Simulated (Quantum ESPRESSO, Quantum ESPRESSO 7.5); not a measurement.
# 1T-PbI2, 1 layer: solver and mixing choices

Which eigensolver and mixing suits 1T-PbI2, 1 layer? The physics should not care; the clock does.

Method: plane-wave DFT, PBE, GBRV ultrasoft pseudopotentials, in Quantum ESPRESSO 7.5.

### Step 1. The structure

The cell holds 3 atoms: 2 I and 1 Pb. Cell: a = 4.660 Å, b = 4.660 Å, c = 18.789 Å, α = 90.0°, β = 90.0°, γ = 120.0°. It derives from PbI2. Vacuum lies along c.

### Step 2. Self-consistent run: david, local-TF mixing, beta 0.4, history 8

The first run is the reference of the series.

c0.in

```
&control
  prefix = 'c0'
  outdir = './out'
  pseudo_dir = './pseudo'
  calculation = 'scf'
  tprnfor = .true.
/
&system
  ibrav = 0
  nat = 3
  ntyp = 2
  ecutwfc = 40
  ecutrho = 200
  occupations = 'smearing'
  smearing = 'fd'
  degauss = 0.004
  assume_isolated = 'esm'
  esm_bc = 'bc1'
/
&electrons
  conv_thr = 1e-07
  mixing_beta = 0.4
  electron_maxstep = 80
  mixing_mode = 'local-TF'
  diagonalization = 'david'
  mixing_ndim = 8
/
ATOMIC_SPECIES
  I   126.9045  i_pbe_v1.uspp.F.UPF
  Pb  207.2000  pb_pbe_v1.uspp.F.UPF
CELL_PARAMETERS angstrom
  4.66000000000000 0.00000000000000 0.00000000000000
  -2.33000000000000 4.03567838163548 0.00000000000000
  0.00000000000000 0.00000000000000 18.78885438199983
ATOMIC_POSITIONS crystal
  I   0.666666666667 0.333333333333 -0.047604136624
  Pb  0.000000000000 0.000000000000 0.000000000000
  I   0.333333333333 0.666666666667 0.047604136624
K_POINTS automatic
  6 6 1 0 0 0
```

On the command line:

```sh
OMP_NUM_THREADS=1 mpirun -n 4 pw.x -nk 2 -in c0.in > c0.out
```

What it wrote:

```text
Program PWSCF v.7.5 starts
[citation notice left out]

     Parallel version (MPI & OpenMP), running on       4 processor cores
     Number of MPI processes:                 4
     Threads/MPI process:                     1

     MPI processes distributed on     1 nodes
[...]
Current dimensions of program PWSCF are:
     Max number of different atomic species (ntypx) = 10
     Max number of k-points (npk) =  40000
     Max angular momentum in pseudopotentials (lmaxx) =  4
     Message from routine setup:
     using ibrav=0 with symmetry is DISCOURAGED, use correct ibrav instead

     K-points division:     npool     =       2
     R & G space division:  proc/nbgrp/npool/nimage =       2
     Subspace diagonalization in iterative solution of the eigenvalue problem:
     a serial algorithm will be used

     Parallelization info
     --------------------
     sticks:   dense  smooth     PW     G-vecs:    dense   smooth      PW
     Min         534     423    126                56988    40791    6356
     Max         535     424    127                57003    40814    6357
     Sum        1069     847    253               113991    81605   12713

     Using Slab Decomposition

     bravais-lattice index     =            0
     lattice parameter (alat)  =       8.8061  a.u.
     unit-cell volume          =    2384.5112 (a.u.)^3
     number of atoms/cell      =            3
     number of atomic types    =            2
     number of electrons       =        28.00
     number of Kohn-Sham states=           18
     kinetic-energy cutoff     =      40.0000  Ry
     charge density cutoff     =     200.0000  Ry
     scf convergence threshold =      1.0E-07
     mixing beta               =       0.4000
     number of iterations used =            8  local-TF  mixing
     Exchange-correlation= SLA  PW   PBE  PBE
                           (   1   4   3   4   0   0   0)

     Effective Screening Medium Method
     =================================
     Boundary Conditions: Vacuum-Slab-Vacuum
     total charge in unit cell        =   0.0000
     grid points for fit at edges     =        4

     celldm(1)=   8.806124  celldm(2)=   0.000000  celldm(3)=   0.000000
     celldm(4)=   0.000000  celldm(5)=   0.000000  celldm(6)=   0.000000

     crystal axes: (cart. coord. in units of alat)
               a(1) = (   1.000000   0.000000   0.000000 )
               a(2) = (  -0.500000   0.866025   0.000000 )
               a(3) = (   0.000000   0.000000   4.031943 )

     reciprocal axes: (cart. coord. in units 2 pi/alat)
               b(1) = (  1.000000  0.577350 -0.000000 )
               b(2) = (  0.000000  1.154701  0.000000 )
               b(3) = (  0.000000 -0.000000  0.248019 )

     PseudoPot. # 1 for I  read from file:
     ./pseudo/i_pbe_v1.uspp.F.UPF
     Pseudo is Ultrasoft + core correction, Zval =  7.0
     Generated by new atomic code, or converted to UPF format
     Using radial grid of  893 points,  6 beta functions with:
                l(1) =   0
                l(2) =   0
                l(3) =   1
                l(4) =   1
                l(5) =   2
                l(6) =   2
     Q(r) pseudized with  8 coefficients,  rinner =    1.500   1.500   1.500
                                                       1.500   1.500

     PseudoPot. # 2 for Pb read from file:
     ./pseudo/pb_pbe_v1.uspp.F.UPF
     Pseudo is Ultrasoft + core correction, Zval = 14.0
     Generated by new atomic code, or converted to UPF format
     Using radial grid of  899 points,  6 beta functions with:
                l(1) =   0
                l(2) =   0
                l(3) =   1
                l(4) =   1
                l(5) =   2
                l(6) =   2
     Q(r) pseudized with  6 coefficients,  rinner =    1.000   1.000   1.000
                                                       1.000   1.000

     atomic species   valence    mass     pseudopotential
     I                 7.00   126.90450     I ( 1.00)
     Pb               14.00   207.20000     Pb( 1.00)

     12 Sym. Ops., with inversion, found

   Cartesian axes

     site n.     atom                  positions (alat units)
         1        I      tau(   1) = (   0.5000000   0.2886751  -0.1919372  )
         2        Pb     tau(   2) = (   0.0000000   0.0000000   0.0000000  )
         3        I      tau(   3) = (  -0.0000000   0.5773503   0.1919372  )

     number of k points=     7  Fermi-Dirac smearing, width (Ry)=  0.0040
                       cart. coord. in units 2pi/alat
        k(    1) = (   0.0000000   0.0000000   0.0000000), wk =   0.0555556
        k(    2) = (   0.0000000   0.1924501   0.0000000), wk =   0.3333333
        k(    3) = (   0.0000000   0.3849002   0.0000000), wk =   0.3333333
        k(    4) = (   0.0000000  -0.5773503   0.0000000), wk =   0.1666667
        k(    5) = (   0.1666667   0.2886751   0.0000000), wk =   0.3333333
        k(    6) = (   0.1666667   0.4811252   0.0000000), wk =   0.6666667
        k(    7) = (   0.3333333   0.5773503   0.0000000), wk =   0.1111111

     Dense  grid:   113991 G-vectors     FFT dimensions: (  40,  40, 160)

     Smooth grid:    81605 G-vectors     FFT dimensions: (  36,  36, 144)

     Estimated max dynamical RAM per process >     130.64 MB

     Estimated total dynamical RAM >     494.73 MB

     Check: negative core charge=   -0.000003

     Initial potential from superposition of free atoms

     starting charge      27.9974, renormalised to      28.0000

     negative rho (up, down):  1.866E-02 0.000E+00
     Starting wfcs are   17 randomized atomic wfcs +    1 random wfcs

     total cpu time spent up to now is        0.7 secs

     per-process dynamical memory:    45.8 Mb

     Self-consistent Calculation

     iteration #  1     ecut=    40.00 Ry     beta= 0.40
     Davidson diagonalization with overlap
     ethr =  1.00E-02,  avg # of iterations = 11.0

     Threshold (ethr) on eigenvalues was too large:
     Diagonalizing with lowered threshold

     Davidson diagonalization with overlap
     c_bands:  1 eigenvalues not converged
     ethr =  1.69E-04,  avg # of iterations = 15.1

     negative rho (up, down):  1.781E-02 0.000E+00

     total cpu time spent up to now is        3.2 secs

     total energy              =    -295.32551070 Ry
     estimated scf accuracy    <       0.03269580 Ry

     iteration #  2     ecut=    40.00 Ry     beta= 0.40
[...]
negative rho (up, down):  1.606E-02 0.000E+00

[...]
total energy              =    -295.31731812 Ry
     estimated scf accuracy    <       0.01918458 Ry

     iteration #  3     ecut=    40.00 Ry     beta= 0.40
[...]
c_bands:  1 eigenvalues not converged
     c_bands:  1 eigenvalues not converged
[...]
negative rho (up, down):  1.632E-02 0.000E+00

[...]
total energy              =    -295.32247792 Ry
     estimated scf accuracy    <       0.00070672 Ry

     iteration #  4     ecut=    40.00 Ry     beta= 0.40
[...]
c_bands:  1 eigenvalues not converged
     c_bands:  1 eigenvalues not converged
     c_bands:  2 eigenvalues not converged
     c_bands:  1 eigenvalues not converged
[...]
negative rho (up, down):  1.634E-02 0.000E+00

[...]
total energy              =    -295.32430322 Ry
     estimated scf accuracy    <       0.00040390 Ry

     iteration #  5     ecut=    40.00 Ry     beta= 0.40
[...]
c_bands:  1 eigenvalues not converged
     c_bands:  1 eigenvalues not converged
     c_bands:  1 eigenvalues not converged
[...]
negative rho (up, down):  1.702E-02 0.000E+00

[...]
total energy              =    -295.32429148 Ry
     estimated scf accuracy    <       0.00039625 Ry

     iteration #  6     ecut=    40.00 Ry     beta= 0.40
[...]
c_bands:  1 eigenvalues not converged
     c_bands:  1 eigenvalues not converged
[...]
negative rho (up, down):  1.773E-02 0.000E+00

[...]
total energy              =    -295.32446682 Ry
     estimated scf accuracy    <       0.00020925 Ry

     iteration #  7     ecut=    40.00 Ry     beta= 0.40
[...]
c_bands:  1 eigenvalues not converged
     c_bands:  1 eigenvalues not converged
[...]
negative rho (up, down):  1.791E-02 0.000E+00

[...]
total energy              =    -295.32477511 Ry
     estimated scf accuracy    <       0.00052251 Ry

     iteration #  8     ecut=    40.00 Ry     beta= 0.40
[...]
negative rho (up, down):  1.821E-02 0.000E+00

[...]
total energy              =    -295.32522914 Ry
     estimated scf accuracy    <       0.00078152 Ry

     iteration #  9     ecut=    40.00 Ry     beta= 0.40
[...]
negative rho (up, down):  1.841E-02 0.000E+00

[...]
total energy              =    -295.32412182 Ry
     estimated scf accuracy    <       0.00208188 Ry

     iteration # 10     ecut=    40.00 Ry     beta= 0.40
[...]
negative rho (up, down):  1.867E-02 0.000E+00

[...]
total energy              =    -295.32434615 Ry
     estimated scf accuracy    <       0.00007312 Ry

     iteration # 11     ecut=    40.00 Ry     beta= 0.40
[...]
negative rho (up, down):  1.904E-02 0.000E+00

[...]
total energy              =    -295.32430319 Ry
     estimated scf accuracy    <       0.00001342 Ry

     iteration # 12     ecut=    40.00 Ry     beta= 0.40
[...]
c_bands:  1 eigenvalues not converged
     c_bands:  1 eigenvalues not converged
[...]
negative rho (up, down):  1.906E-02 0.000E+00

[...]
total energy              =    -295.32432746 Ry
     estimated scf accuracy    <       0.00001041 Ry

     iteration # 13     ecut=    40.00 Ry     beta= 0.40
[...]
negative rho (up, down):  1.941E-02 0.000E+00

[...]
total energy              =    -295.32428349 Ry
     estimated scf accuracy    <       0.00000345 Ry

     iteration # 14     ecut=    40.00 Ry     beta= 0.40
[...]
negative rho (up, down):  1.948E-02 0.000E+00

[...]
total energy              =    -295.32427286 Ry
     estimated scf accuracy    <       0.00000299 Ry

     iteration # 15     ecut=    40.00 Ry     beta= 0.40
[...]
negative rho (up, down):  1.947E-02 0.000E+00

[...]
total energy              =    -295.32427200 Ry
     estimated scf accuracy    <       0.00000026 Ry

     iteration # 16     ecut=    40.00 Ry     beta= 0.40
[...]
c_bands:  1 eigenvalues not converged
     c_bands:  2 eigenvalues not converged
[...]
negative rho (up, down):  1.947E-02 0.000E+00

[...]
total energy              =    -295.32427442 Ry
     estimated scf accuracy    <       0.00000033 Ry

     iteration # 17     ecut=    40.00 Ry     beta= 0.40
[...]
negative rho (up, down):  1.949E-02 0.000E+00

[...]
total energy              =    -295.32427319 Ry
     estimated scf accuracy    <       0.00000015 Ry

     iteration # 18     ecut=    40.00 Ry     beta= 0.40
[...]
negative rho (up, down):  1.950E-02 0.000E+00

[...]
End of self-consistent calculation

          k = 0.0000 0.0000 0.0000 ( 10145 PWs)   bands (ev):

   -21.8486 -21.7941 -21.7941 -21.6148 -21.6148 -19.7885 -17.0054 -10.8625
    -8.3592  -8.3592  -8.2996  -8.2996  -7.4558  -7.3166  -2.8206  -1.9766
    -1.9766  -0.9023

          k = 0.0000 0.1925 0.0000 ( 10139 PWs)   bands (ev):

   -21.8427 -21.7885 -21.7816 -21.6194 -21.6152 -19.6267 -16.9989 -12.0180
    -9.4871  -9.2844  -7.7263  -7.1180  -6.7317  -6.2745  -2.9974  -2.1675
    -1.7441  -0.5075

          k = 0.0000 0.3849 0.0000 ( 10186 PWs)   bands (ev):

   -21.9264 -21.7572 -21.6929 -21.6265 -21.6151 -19.1251 -17.1923 -13.4847
   -10.2862  -9.6126  -7.7038  -6.3085  -6.2903  -5.2639  -2.8069  -0.8762
    -0.7147   0.2269

          k = 0.0000-0.5774 0.0000 ( 10204 PWs)   bands (ev):

   -21.9684 -21.7456 -21.6541 -21.6257 -21.6142 -18.6259 -17.5850 -13.9973
   -10.5696  -9.6540  -7.7369  -6.6106  -6.0346  -4.5610  -2.5004   0.0149
     0.1929   0.6165

          k = 0.1667 0.2887 0.0000 ( 10193 PWs)   bands (ev):

   -21.8793 -21.8022 -21.7052 -21.6245 -21.6160 -19.2815 -17.0839 -13.2657
   -10.2979  -9.0700  -7.4366  -7.2100  -6.2590  -5.3754  -2.6293  -1.4489
    -1.2847   0.0041

          k = 0.1667 0.4811 0.0000 ( 10202 PWs)   bands (ev):

   -21.9276 -21.7913 -21.6565 -21.6268 -21.6167 -18.6368 -17.4729 -14.2906
   -10.3321  -9.4884  -7.3740  -6.9957  -6.0101  -5.0104  -1.9377  -0.8347
     0.2707   0.5027

[...]
the Fermi energy is    -3.7991 ev

!    total energy              =    -295.32426687 Ry
     estimated scf accuracy    <       0.00000003 Ry
     smearing contrib. (-TS)   =      -0.00000002 Ry
     internal energy E=F+TS    =    -295.32426686 Ry

     The total energy is F=E-TS. E is the sum of the following terms:
     one-electron contribution =     242.21472437 Ry
     hartree contribution      =    -116.65825712 Ry
     xc contribution           =    -160.78690024 Ry
     ewald contribution        =    -260.09383387 Ry

     convergence has been achieved in  18 iterations

     negative rho (up, down):  1.950E-02 0.000E+00

     Forces acting on atoms (cartesian axes, Ry/au):

     atom    1 type  1   force =     0.00000000    0.00000000   -0.16419290
     atom    2 type  2   force =     0.00000000    0.00000000    0.00000000
     atom    3 type  1   force =     0.00000000    0.00000000    0.16419290

     Total force =     0.232204     Total SCF correction =     0.000166

[...]
=------------------------------------------------------------------------------=
   JOB DONE.
=------------------------------------------------------------------------------=
```

Wall time 26 s (4 MPI ranks of Arm Neoverse V2, shared host); peak memory 0.48 GiB.

Read from the output:

| Property | Result |
| --- | --- |
| free energy | -4018.0913 eV |
| Fermi energy | -3.799 eV |
| valence top, on the run's zero | -4.561 eV |
| conduction bottom, on the run's zero | -2.997 eV |
| gap by band count | 1.564 eV |
| vacuum line at the lower end of the cell, over the valence top | 4.561 eV |
| vacuum line at the upper end of the cell, over the valence top | 4.561 eV |

Electrostatic potential energy of an electron; zero at the highest filled level of the SCF mesh. The potential energy, planar mean by z:

```csv
z (Å),"potential energy, planar mean (eV)"
-9.0,4.56
-8.5,4.56
-8.0,4.56
-7.5,4.56
-7.0,4.56
-6.5,4.56
-6.0,4.56
-5.5,4.56
-5.0,4.56
-4.5,4.56
-4.0,4.55
-3.5,4.53
-3.0,4.45
-2.5,4.09
-2.0,2.63
-1.5,-3.48
-1.0,-11.3
-0.5,-14.4
0.0,-13.1
0.5,-14.4
1.0,-11.3
1.5,-3.48
2.0,2.63
2.5,4.09
3.0,4.45
3.5,4.53
4.0,4.55
4.5,4.56
5.0,4.56
5.5,4.56
6.0,4.56
6.5,4.56
7.0,4.56
7.5,4.56
8.0,4.56
8.5,4.56
9.0,4.56
```

The program's own clock; routines nest. Time by routine:

```csv
routine,wall time (s),calls
PWSCF,25.74,1
electrons,24.73,1
c_bands,12.92,19
cegterg,11.63,76
h_psi,8.84,804
fftw,7.91,11612
vloc_psi,7.53,804
sum_band,4.52,19
mix_rho,3.6,19
newd,3.05,19
ffts,2.03,2129
calbec,0.79,896
v_of_rho,0.78,19
add_vuspsi,0.65,804
```

The vacuum levels are read from the outermost 0.7 Å of the cell on either side.

The run needed 18 iterations to bring the estimated error under 1e-07 Ry; the largest force on any atom, held or free, is 4.22 eV/Å, so this geometry is far from relaxed and its levels are not those of the real material.

Inside the slab this potential holds the local part of the pseudopotentials, which can be repulsive at the nuclei; only its value in the vacuum has a meaning of its own.

### Step 3. Ground state: david, plain mixing, beta 0.4, history 8

c1.in, as its differences from the input of step 2:

```diff
@@ -1,3 +1,3 @@
 &control
-  prefix = 'c0'
+  prefix = 'c1'
   outdir = './out'
@@ -23,3 +23,3 @@
   electron_maxstep = 80
-  mixing_mode = 'local-TF'
+  mixing_mode = 'plain'
   diagonalization = 'david'
```

On the command line:

```sh
OMP_NUM_THREADS=1 mpirun -n 4 pw.x -nk 2 -in c1.in > c1.out
```

What it wrote:

```text
[banner, memory and clock lines left out]
Program PWSCF v.7.5 starts
[...]
Message from routine setup:
[...]
number of electrons       =        28.00
     number of Kohn-Sham states=           18
     kinetic-energy cutoff     =      40.0000  Ry
     charge density cutoff     =     200.0000  Ry
[...]
number of k points=     7  Fermi-Dirac smearing, width (Ry)=  0.0040
[...]
Dense  grid:   113991 G-vectors     FFT dimensions: (  40,  40, 160)
[...]
negative rho (up, down):  1.866E-02 0.000E+00
     Starting wfcs are   17 randomized atomic wfcs +    1 random wfcs
[...]
negative rho (up, down):  1.861E-02 0.000E+00
[...]
estimated scf accuracy    <       0.03269580 Ry
[...]
negative rho (up, down):  1.868E-02 0.000E+00
[...]
estimated scf accuracy    <       0.00498691 Ry
[...]
negative rho (up, down):  1.886E-02 0.000E+00
[...]
estimated scf accuracy    <       0.00113718 Ry
[...]
negative rho (up, down):  1.899E-02 0.000E+00
[...]
estimated scf accuracy    <       0.00023899 Ry
[...]
negative rho (up, down):  1.915E-02 0.000E+00
[...]
estimated scf accuracy    <       0.00002533 Ry
[...]
negative rho (up, down):  1.945E-02 0.000E+00
[...]
estimated scf accuracy    <       0.00001496 Ry
[...]
negative rho (up, down):  1.948E-02 0.000E+00
[...]
estimated scf accuracy    <       0.00000145 Ry
[...]
negative rho (up, down):  1.951E-02 0.000E+00
[...]
the Fermi energy is    -3.7992 ev
!    total energy              =    -295.32426661 Ry
     estimated scf accuracy    <       0.00000007 Ry
     smearing contrib. (-TS)   =      -0.00000002 Ry
     internal energy E=F+TS    =    -295.32426659 Ry
[...]
one-electron contribution =     242.21369470 Ry
     hartree contribution      =    -116.65711712 Ry
     xc contribution           =    -160.78701031 Ry
     ewald contribution        =    -260.09383387 Ry
     convergence has been achieved in   8 iterations
     negative rho (up, down):  1.951E-02 0.000E+00
[...]
Total force =     0.232271     Total SCF correction =     0.000002
[...]
```

The job ended after 13 s (4 MPI ranks; peak memory 0.64 GiB).

This step gave:

* conduction bottom, on the run's zero: -2.998 eV
* gap by band count: 1.563 eV

The program's own clock; routines nest. Time by routine:

```csv
routine,wall time (s),calls
PWSCF,12.71,1
electrons,11.7,1
c_bands,7.89,9
cegterg,7.23,36
h_psi,5.42,563
fftw,4.7,6888
vloc_psi,4.59,563
sum_band,2.14,9
newd,1.45,9
init_run,0.57,1
calbec,0.49,615
add_vuspsi,0.41,563
h_psi:calbec,0.39,563
s_psi,0.38,563
```

Counted from each run's own zero (the valence top), the vacuum level differs from the first run's by +0 meV.

[end of part 1 of 3]

[Logs are printed without paths, hosts, clocks, repeated set-up lines and the standing remarks that a program may print on its own settings, such as how far it seeks lower states.]

[Hosts, paths, dates, database ids (printed as entryN), source tags and the programs' standing remarks are cut or masked in the printed files.]

[Maps of the electrostatic potential energy from the unnamed code leave out the sawtooth potential of an applied field or a dipole correction, so their vacuum need not be flat; planar profiles and work functions include it.]
